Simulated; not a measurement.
# One slab under several functionals: hcp Ti (10-10), 6 layers

All-electron LAPW, scalar-relativistic, no spin–orbit coupling; no spin polarisation. Each functional has its own bulk lattice constant and relaxed 1×1 slab, with 16 to 20 Å of vacuum and a dipole correction.

```csv
functional,area (Å²),γ (J/m²),Φ (eV),Δd12 (%)
LDA,13.00,2.28,4.11,1.2
PBEsol,13.33,2.20,3.93,-0.1
PBE,13.68,2.01,?,-0.1
r²SCAN,13.62,2.22,?,-2.0
```

Task: Give the missing entry: row "r²SCAN", column "Φ (eV)".

Result: 3.85.

Task: What belongs in the row "PBE", column "Φ (eV)"?

Result: 3.84.

Time and hardware: 12 timed runs behind this needed 16 s to 4.7 min of wall time each (median 92 s), on 2 threads of various Arm Neoverse and Intel Xeon processors. Shared hosts; development build.
